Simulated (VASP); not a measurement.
## VASP 6.6.1 run: GeSe

INCAR

```
NBANDS = 17
ISIF = 2
ENCUT = 520
SIGMA = 0.1
LREAL = .FALSE.
PREC = Accurate
GGA = PE
ISMEAR = -5
NELM = 120
NSW = 0
LASPH = .TRUE.
ALGO = Normal
EDIFF = 1E-7
LCHARG = .FALSE.
IBRION = -1
LWAVE = .FALSE.
```

KPOINTS

```
KPOINTS created by Atomic Simulation Environment
0
Gamma
8 8 8
0 0 0
```

POSCAR

```
Ge Se
 1.0000000000000000
     0.0000000000000000    2.8108905653999998    2.8671083767000001
     2.8108905653999998    0.0000000000000000    2.8671083767000001
     2.8108905653999998    2.8108905653999998    0.0000000000000000
 Ge  Se
   1   1
Cartesian
  0.0000000000000000  0.0000000000000000  0.0000000000000000
  2.8108905653999998  2.8108905653999998  2.8671083767000001
```

The recommended PBE PAW datasets give the neutral cell 20 valence electrons.

Command

```
mpirun -np 1 vasp_std
```

OSZICAR

```
N       E                     dE             d eps       ncg     rms          rms(c)
DAV:   1     0.119069471997E+03    0.11907E+03   -0.10152E+04  2154   0.245E+03
DAV:   2     0.591243192021E+01   -0.11316E+03   -0.10973E+03  2246   0.454E+02
DAV:   3    -0.817473518265E+01   -0.14087E+02   -0.13987E+02  2334   0.101E+02
DAV:   4    -0.853620747882E+01   -0.36147E+00   -0.36111E+00  2407   0.162E+01
DAV:   5    -0.854079742896E+01   -0.45900E-02   -0.45896E-02  2570   0.219E+00    0.297E+00
DAV:   6    -0.843826209553E+01    0.10254E+00   -0.28410E-01  2896   0.330E+00    0.184E+00
DAV:   7    -0.843994753708E+01   -0.16854E-02   -0.46167E-02  2289   0.104E+00    0.901E-01
DAV:   8    -0.844190305345E+01   -0.19555E-02   -0.55761E-03  2609   0.865E-01    0.892E-02
DAV:   9    -0.844183016307E+01    0.72890E-04   -0.71876E-04  2869   0.325E-01    0.410E-02
DAV:  10    -0.844186924700E+01   -0.39084E-04   -0.90910E-05  2433   0.760E-02    0.133E-02
DAV:  11    -0.844187086144E+01   -0.16144E-05   -0.22406E-05  2852   0.647E-02    0.276E-03
DAV:  12    -0.844187106325E+01   -0.20181E-06   -0.18528E-06  2626   0.140E-02    0.191E-03
DAV:  13    -0.844187085765E+01    0.20560E-06   -0.10826E-07  2033   0.459E-03    0.832E-04
DAV:  14    -0.844187078083E+01    0.76823E-07   -0.29216E-08  1279   0.139E-03
   1 F= -.84418708E+01 E0= -.84418708E+01  d E =0.000000E+00
```

From OUTCAR

```
k-points           NKPTS =     59   k-points in BZ     NKDIM =     59   number of bands    NBANDS=     17

   NELECT =      20.0000    total number of electrons

   dimension x,y,z NGX =    30 NGY =   30 NGZ =   30
   dimension x,y,z NGXF=    60 NGYF=   60 NGZF=   60

  energy-cutoff  :      520.00
  volume of cell :       45.31
      direct lattice vectors                 reciprocal lattice vectors
     0.000000000  2.810890565  2.867108377    -0.177879568  0.177879568  0.174391734
     2.810890565  0.000000000  2.867108377     0.177879568 -0.177879568  0.174391734
     2.810890565  2.810890565  0.000000000     0.177879568  0.177879568 -0.174391734

 k-points in reciprocal lattice and weights: KPOINTS created by Atomic Simulation Env
   0.00000000  0.00000000  0.00000000       0.002
   0.12500000  0.00000000  0.00000000       0.016
   0.25000000  0.00000000  0.00000000       0.016
   0.37500000  0.00000000  0.00000000       0.016
   0.50000000  0.00000000  0.00000000       0.008
   0.12500000  0.12500000  0.00000000       0.004
   0.25000000  0.12500000  0.00000000       0.016
   0.37500000  0.12500000  0.00000000       0.016
   ...

 E-fermi :   5.0546

 k-point     1 :       0.0000    0.0000    0.0000
  band No.  band energies     occupation
      1     -20.1574      2.00000
      2     -20.1532      2.00000
      3     -20.1532      2.00000
      4     -20.1498      2.00000
      5     -20.1475      2.00000
      6      -9.7368      2.00000
      7      -0.5790      2.00000
      8       2.6651      2.00000
      9       2.6651      2.00000
     10       2.9009      2.00000
     11       8.6633      0.00000
     12       9.1886      0.00000
     13       9.1886      0.00000
     14      10.9217      0.00000
     15      11.0993      0.00000
     16      11.0993      0.00000
     17      13.1540      0.00000

 k-point     2 :       0.1250    0.0000    0.0000
  band No.  band energies     occupation
      1     -20.1576      2.00000
      2     -20.1529      2.00000
      3     -20.1528      2.00000
      4     -20.1500      2.00000
      5     -20.1471      2.00000
      6      -9.5878      2.00000
      7      -1.2683      2.00000
      8       2.6882      2.00000
      9       2.8062      2.00000
     10       3.1997      2.00000
     11       7.9488      0.00000
     12       8.3915      0.00000
     13       8.4244      0.00000
     14      11.0388      0.00000
     15      11.4080      0.00000
     16      11.4938      0.00000
     17      14.2453      0.00000

 k-point     3 :       0.2500    0.0000    0.0000
  band No.  band energies     occupation
      1     -20.1582      2.00000
      2     -20.1526      2.00000
      3     -20.1524      2.00000
      4     -20.1497      2.00000
      5     -20.1459      2.00000
      6      -9.1718      2.00000
      7      -2.6074      2.00000
      8       2.7741      2.00000
      9       2.8429      2.00000
     10       3.8735      2.00000
     11       6.7650      0.00000
     12       7.1006      0.00000
     13       7.1450      0.00000
     14      11.5517      0.00000
     15      12.5635      0.00000
     16      12.5962      0.00000
     17      16.5270      0.00000

 ...

  Total        0.3060112      0.3060112     -0.4704931      0.0000000      0.0000000     -0.0000000
  in kB       10.8214618     10.8214618    -16.6380297      0.0000000      0.0000000     -0.0000000
  external PRESSURE =       1.6682980 kB  Pullay stress =       0.0000000 kB

 POSITION                                       TOTAL-FORCE (eV/Angst)
 -----------------------------------------------------------------------------------
      0.00000      0.00000      0.00000        -0.000000      0.000000      0.000000
      2.81089      2.81089      2.86711         0.000000     -0.000000     -0.000000
 -----------------------------------------------------------------------------------
    total drift:                               -0.000000      0.000000      0.000000

  FREE ENERGIE OF THE ION-ELECTRON SYSTEM (eV)
  ---------------------------------------------------
  free  energy   TOTEN  =        -8.4418707808 eV

  energy  without entropy=       -8.4418707808  energy(sigma->0) =       -8.44187078
```

It converged. Results: gap between bands v and c on the k mesh 0.08 eV; least direct gap on the k mesh 0.08 eV; pressure 0.2 GPa. Band v is the last that the valence electrons fill when counted band by band, and c is the next.

On sound settings PBE gives a gap of 0.08 eV on its mesh and a pressure of 0.2 GPa for the intended cell.

The run took about 46 s on one core of a shared host (Intel Xeon Platinum 8488C) and held 0.2 GiB at most.
